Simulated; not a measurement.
InSb built on the wurtzite prototype: a single-point calculation in a plane-wave code (HSE06). The cell was relaxed with r2SCAN and then strained (isotropic +1.0 % on every length), with the atoms relaxed again with r2SCAN; k points keep the names of the unstrained zone.

```yaml
crystal:
  lattice:
    - [4.6709627931, 0.0, 0.0]
    - [-2.3354813966, 4.0451724389, 0.0]
    - [0.0, 0.0, 7.6861702452]
  atoms:
    - { symbol: In, position: [0.3333333333, 0.6666666667, 0.0004896616] }
    - { symbol: In, position: [0.6666666667, 0.3333333333, 0.5004896616] }
    - { symbol: Sb, position: [0.3333333333, 0.6666666667, 0.3745103384] }
    - { symbol: Sb, position: [0.6666666667, 0.3333333333, 0.8745103384] }
kpoints:
  mp_grid: { grid: [6, 6, 2] }
  band_path:
    path:
      - [0.0, 0.0, 0.0]
      - [0.5, 0.0, 0.0]
      - [0.3333333333, 0.3333333333, 0.0]
      - [0.0, 0.0, 0.5]
      - [0.5, 0.0, 0.5]
      - [0.3333333333, 0.3333333333, 0.5]
      - [0.0, 0.0, -0.040365]
    npoints: 1
hamiltonian:
  xc: hse06
scf:
  occupations: { method: fermi_dirac, width: 0.02 }
  n_extra_bands: 5
output:
  forces: true
  stress: true
  eigenvalues: true
```

The output follows, shortened, with numbered blanks.
```
Pseudopotential: In, paw, valence charge 13, recommended cutoff 420 eV (normal)
Pseudopotential: Sb, paw, valence charge 15, recommended cutoff 420 eV (normal)
Functional definition: HSE06
Crystal: 4 atoms, lattice volume = 145.229 Å³
[1]
Bands: 33, of which v1, the nominal top of the filled ones, is band 28 counted from 1 (27 counted from 0)
Symmetry: 12 space group operations
Space group: P63mc (ITA 186)
k-points: 14 of 72
[warm-up without exact exchange]
SCF 1 converged in 8 iterations: F = -24165.132251 eV  dr2 = 1.31e-10
[exact exchange on]
Exchange kernel: α = 0.2500, screened, ω = 0.2079 Å⁻¹, Wigner–Seitz truncation, v(0) = 1041.4416 eV·Å³, q-mesh 6×6×2
SCF 2 stopped early in 6 iterations: F = -24181.740359 eV  dr2 = 2.42e-6
hybrid outer 1: dexx = +1.857e-2 eV, tail = 7.15e-5 eV
SCF 3 converged in 6 iterations: F = -24181.740004 eV  dr2 = 8.12e-10
hybrid outer 2: dexx = +8.487e-7 eV, tail = 1.19e-8 eV, Δε = 1.89e-3 eV, ΔF = 2.34e-3 eV/Å
Free energy (F): -24181.740004 eV
Internal energy: -24181.739389 eV  (E = F + TS)
E sigma→0 (E₀):  -24181.739696 eV
Entropy (-TS):   -0.000616 eV (-0.154 meV/atom)
[2]
--- Per-component energies (eV) ---
  E_band       = -666.055779
  E_kinetic    = 897.943628
  E_local      = -6579.324186
  E_nonlocal   = 1459.369513
  E_hartree    = 2830.144816
  E_xc         = -562.417607
  E_vxc        = -311.675021
  E_exx        = -145.607247
  E_paw        = -17481.383851
  E_vpaw       = -1501.444485
  E_ewald      = -4601.537583
  E_core_change = 1.073078
  E_smearing   = -0.000616
--- Forces (eV/Å), atoms counted from 1 ---
  atom   1  In      0.00000      0.00000    -0.00309
  atom   2  In      0.00000      0.00000    -0.00309
  atom   3  Sb      0.00000      0.00000      0.00305
  atom   4  Sb      0.00000      0.00000      0.00305
--- Stress (GPa, compression-positive) ---
       -1.350836       0.000000       0.000000
        0.000000      -1.350836       0.000000
        0.000000       0.000000      -1.529917
  P = ⅓ Tr σ = -1.4105 GPa (-14.105 kbar)
--- Band table (eV; the first three rows and the last of 14) ---
[3]
```

The rows of the band table are 0: (0, 0, 0) = Γ, 1: (0, 0, -1/2) = A, 2: (0, 1/6, 0), 13: (1/3, 1/3, -1/2) = H.

Q: Fill in the blanks. They hold the Fermi energy and the band table, cutoff and plane waves at Γ.

A:
```
[1]
Basis set: ecut = 420 eV, 2815 PW (Γ)
[2]
Fermi energy:    6.358718 eV
[3]
  k-point 0: bands = […, 0.4464, 5.2359, 5.2359, 6.1556, 6.3134, 6.3134, 6.3880, 7.0685, 9.7190, 9.7190, …]
  k-point 1: bands = […, 2.4985, 2.4985, 5.7024, 5.7024, 5.7024, 5.7024, 7.6259, 7.6259, 10.4273, 10.4273, …]
  k-point 2: bands = […, 0.4788, 3.8232, 4.1164, 4.8438, 5.8492, 6.0019, 7.8883, 8.2250, 9.7633, 10.1885, …]
  k-point 13: bands = […, 0.2635, 0.2635, 3.2429, 3.2429, 4.8156, 4.8156, 8.3776, 8.3776, 10.9080, 10.9080, …]
```
The trailing digits, and the zero of the energies, depend on the potentials and thresholds.

The HSE06 gap is direct at Γ: 0.07 eV. (This is within a few times the smearing of 0.02 eV, so the filling near the edges can be smeared.) The gap is the least over the mesh and the extra points. The mean pressure is -1.4 GPa (compression positive), so HSE06 would shrink the cell's volume. (The program warns that its thresholds are loose for a hybrid's stress.)

Q: It ran on 1 × NVIDIA H100 80GB HBM3 with 2 threads of AMD EPYC 7R13 Processor (Zen 3) (shared host), load about 0.7 per core. About how long did it take, and how much host memory at the peak?

A: About 59 s, with a peak of 3 GiB.

Simulation only: spin-unpolarised, and no claim that this is the phase found in nature.

No spin-orbit coupling is included; it can move band edges with weight on the heavy atoms by tenths of an eV.

Gaps or overlaps of about a tenth of an eV are at the limit of these meshes: between the points read a gap can be smaller or closed.

The meshes of the hybrids are coarse, so their gaps aren't converged to the digits shown.
